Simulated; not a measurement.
Theory: DFT PBE, scalar-relativistic, plane waves, PAW. Settings: cutoff 420 eV, Γ-centred meshes spaced at most about 0.3 Å⁻¹, and about 0.25 Å⁻¹ or finer for metals (2π included), Gaussian smearing. No spin polarisation.

These are static total energies at zero pressure.

Question: Which of these relaxed structures of Zr3F2 is the lowest in energy?
1.

```xyz
5
Lattice="-2.4002 2.4002 3.8638 2.4002 -2.4002 3.8638 2.4002 2.4002 -3.8638" Properties=species:S:1:pos:R:3 pbc="T T T"
Zr    0.0000    2.4002    1.9319
Zr    2.4002    0.0000    1.9319
Zr    0.0000    0.0000    3.8638
F     0.0000    0.0000    1.6405
F     0.0000    0.0000    6.0871
```

2.

```xyz
10
Lattice="3.2798 1.8936 4.8115 -3.2798 1.8936 4.8115 0.0000 -3.7872 4.8115" Properties=species:S:1:pos:R:3 pbc="T T T"
Zr   -0.5470   -1.8936    6.0143
Zr    1.9134    0.4731    6.0143
Zr   -1.3664    1.4205    6.0143
Zr    0.5470    1.8936    8.4201
Zr   -1.9134   -0.4731    8.4201
Zr    1.3664   -1.4205    8.4201
F     0.0000    0.0000   12.2106
F     0.0000    0.0000    9.4410
F     0.0000    0.0000    2.2238
F     0.0000    0.0000    4.9934
```

Answer: 2. The other, cell 1, lies 0.37 eV/atom higher. Forms: cell 2 R-3c; cell 1 I4/mmm. Counting F atoms around Zr (those within 1.25 times the shortest such distance or 1.15 times the sum of covalent radii; a slash parts the counts of unlike sites): cell 2 has Zr 2; cell 1 has Zr 2/4. Both come from invented guesses.

Cells relaxed within their symmetry can be saddle points. Some candidate types were left out of the draw beforehand, so a known form may be missing.
